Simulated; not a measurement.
**Two states of GaNiF₆**

```
Ni Ga F
1.0
     2.58269    4.31840    0.01462
    -2.51234    4.27778   -0.05062
    -2.47769    1.39388    4.46280
Ni Ga F
1 1 6
Direct
  0.52340 0.99294 0.54161
  0.00009 0.01937 0.01985
  0.40901 0.58942 0.21757
  0.98957 0.12995 0.26365
  0.84551 0.72906 0.27169
  0.58858 0.43458 0.76061
  0.91819 0.86262 0.69033
  0.21101 0.18272 0.77019
```

Method: r2SCAN, with U_eff = 3.92 eV on Ni d (all-electron-ortho-atomic projectors); PAW, plane waves to 500 eV, 4×5×4 (shifted by 0.5, 0, 0 steps) mesh, fermi-dirac occupations (width 0.1 eV), atoms fixed.

State A: Ni1 up (collinear spin). State B: no moments (no spin polarisation).

**Question.** Which state is lower, and how do they differ?

**Answer.** State A is lower by 299.6 meV an atom at zero smearing; in free energy at this smearing B lies +296.4 meV an atom from A.

| state | free energy (meV/atom) | largest moment in a small sphere (μB) | net moment (μB/cell) | gap on mesh (eV) | pressure (GPa) | largest force (eV/Å) |
| --- | --- | --- | --- | --- | --- | --- |
| A | 0.0 | 1.74 | 2.99 | 0.03 (under the smearing) | 1.1 | 6.83 |
| B | 296.4 | 0.00 | 0.00 | metal | -2.2 | 6.77 |

Origin: a cell with some sites substituted, so it need not be a known compound. Caveats: another magnetic order, which this cell may not hold, can open a gap; the k mesh is coarse if the cell is a metal; atoms or cell far from equilibrium; odd electron count without spin polarisation, so a magnetic state may lie lower.

Of two timed runs behind this (inputs of 8 atoms), the shorter took 94 s of wall time and the longer 3.1 min, on one thread (processor not recorded). The program was a development build.
